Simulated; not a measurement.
## Charge transition levels of Sr started on an O site in rocksalt SrO

Supercell of 64 atoms (a = 10.245 Å, b = 10.245 Å, c = 10.245 Å, α = 90.00°, β = 90.00°, γ = 90.00°), the single k point (¼, ¼, ¼) without its symmetry partners, the program with PAW and plane waves, without spin–orbit coupling. Each charge state was relaxed with PBEsol; other functionals are single points on PBEsol atoms; where several starts ran, each row takes the lowest. The valence top and gap of the host come from its small cell on a dense mesh, with the band extrema sought between the mesh points, lined up by the mean potential. Energies hold the monopole and alignment terms (assumed dielectric constant 14.5) and put the Fermi level at the host's valence top.

PBEsol (host gap 3.20 eV):

| charge | energy less that of q = +3 (eV) | moment (μB) | nearest atoms to the placed atom or the middle of the vacant sites (Å) |
| --- | --- | --- | --- |
| +3 | 0.000 | 1.0 | O 2.24, O 2.24, O 2.24, Sr 2.76, Sr 2.76, Sr 2.76 |
| +2 | 5.801 | 2.0 | Sr 2.82, Sr 2.82, Sr 2.86, Sr 2.86, Sr 2.87, Sr 2.87 |
| +1 | 8.352 | 3.0 | Sr 2.81, Sr 2.81, Sr 2.81, Sr 2.81, Sr 2.81, Sr 2.81 |
| 0* | 11.485 | 2.0 | Sr 2.78, Sr 2.78, Sr 2.78, Sr 2.78, Sr 2.78, Sr 2.78 |
| −1* | 14.711 | 1.0 | Sr 2.73, Sr 2.73, Sr 2.74, Sr 2.74, Sr 2.74, Sr 2.74 |
| −2 | 17.974 | 0 (no spin) | Sr 2.70, Sr 2.70, Sr 2.70, Sr 2.70, Sr 2.70, Sr 2.70 |

Question: Where do the PBEsol transition levels lie? A level (q/q′) is [E(q′) − E(q)]/(q − q′).

Answer: Among the charges computed, from the valence top: (+3/−2) at 3.59 eV, above the gap. The states +2, +1 are never the lowest among those computed.

Question: With a host gap of 4.79 eV, estimate where HSE06 puts the levels of the charges +3, +2, +1, 0, −1, −2.

Answer: Among the charges computed, from the valence top: (+3/−2) at 4.91 eV, above the gap. The states +2, +1, 0, −1 are never the lowest among those computed.

HSE06 (host gap 4.79 eV):

```tsv
charge	energy less that of q = +3 (eV)	moment (μB)	nearest atoms to the placed atom or the middle of the vacant sites (Å)
+3	0.000	1.0	O 2.24, O 2.24, O 2.24, Sr 2.76, Sr 2.76, Sr 2.76
+2	7.122	2.0	Sr 2.82, Sr 2.82, Sr 2.86, Sr 2.86, Sr 2.87, Sr 2.87
+1	10.822	3.0	Sr 2.81, Sr 2.81, Sr 2.81, Sr 2.81, Sr 2.81, Sr 2.81
0	15.240	2.0	Sr 2.78, Sr 2.78, Sr 2.78, Sr 2.78, Sr 2.78, Sr 2.78
−1	19.878	1.0	Sr 2.73, Sr 2.73, Sr 2.74, Sr 2.74, Sr 2.74, Sr 2.74
−2	24.548	0 (no spin)	Sr 2.70, Sr 2.70, Sr 2.70, Sr 2.70, Sr 2.70, Sr 2.70
```

Question: By HSE06 the formation energies against the elements at the valence top are 0.49 eV (q = +3), 7.62 eV (q = +2), 11.32 eV (q = +1), 15.74 eV (q = 0), 20.37 eV (q = −1), 25.04 eV (q = −2). Which of these states is stable with the Fermi level 1.20 eV above the valence top?

Answer: E(q) + q·E_F gives 4.09 eV (q = +3), 10.02 eV (q = +2), 12.52 eV (q = +1), 15.74 eV (q = 0), 19.17 eV (q = −1), 22.64 eV (q = −2), so q = +3 (charges beyond the list could lie lower).

* the charge sits partly or wholly in a band of the host, so this cell can't place a level with this state, and a match or miss with it says little.

A level within a few tenths of an eV of an edge may be shallow, or near the edge only because that functional's gap is too small. A cell of this size at one k point can't place a shallow carrier.

Semilocal functionals tend to spread a hole or an electron that a hybrid traps, and a hybrid on PBEsol atoms lacks the distortion that traps it.

Each state relaxed from few starts and may have missed a lower structure; the structure can change with the charge, also beyond the atoms listed.

The alignment term reaches 0.75 eV here, and the levels are uncertain by a good part of that.

By PBEsol the host's top filled band at this k point lies 0.20 eV below the valence top and its lowest empty band 0.50 eV above the conduction edge. A charge in those bands shifts the levels by as much, and the point-charge term doesn't apply to it.

A level outside the gap means that one of its two charge states isn't stable for a Fermi level in the gap, in this cell.

Among the charges computed, +3 is lowest throughout the gap with both functionals, but this probably reflects a change of structure more than the electron affinity of the defect. In the +3 state the placed Sr has three close O neighbours, which suggests that it has left the anion site, where a cation is surrounded by other cations, for a nearby interstitial position. The state then resembles Sr²⁺ beside an oxygen vacancy holding one electron, in keeping with the moment of 1.0 μB.

The +2 state instead has only Sr among its listed neighbours and two parallel spins. Its cost of 5.801 eV over +3 in PBEsol far exceeds the host gap of 3.20 eV, although an electron added to the +3 structure could simply enter the conduction band. The +2 result is therefore probably a metastable on-site configuration; pairing both electrons in the vacancy beside interstitial Sr²⁺ should be more favourable. The apparent direct step from +3 to −2 is thus no sound evidence of negative-U behaviour.

Wall time of the runs: PBEsol single point (5 runs), 0.3 to 30 s each on 7 to 8 threads, plus one NVIDIA GB300 GPU for 2 of the runs; PBEsol relaxation (6 runs, 64 atoms), 5 to 34 s each on one NVIDIA GB300 GPU, with 8 threads; HSE06 single point (11 runs), 3.9 s to 7.2 min each on 7 to 8 threads, plus one NVIDIA GB300 GPU for 8 of the runs. They ran on 7 to 8 threads of Arm Neoverse V2 (where recorded), plus one NVIDIA GB300 GPU for 16 of the runs. This isn't a like-for-like benchmark. Some machines were shared, and the program was a development build.
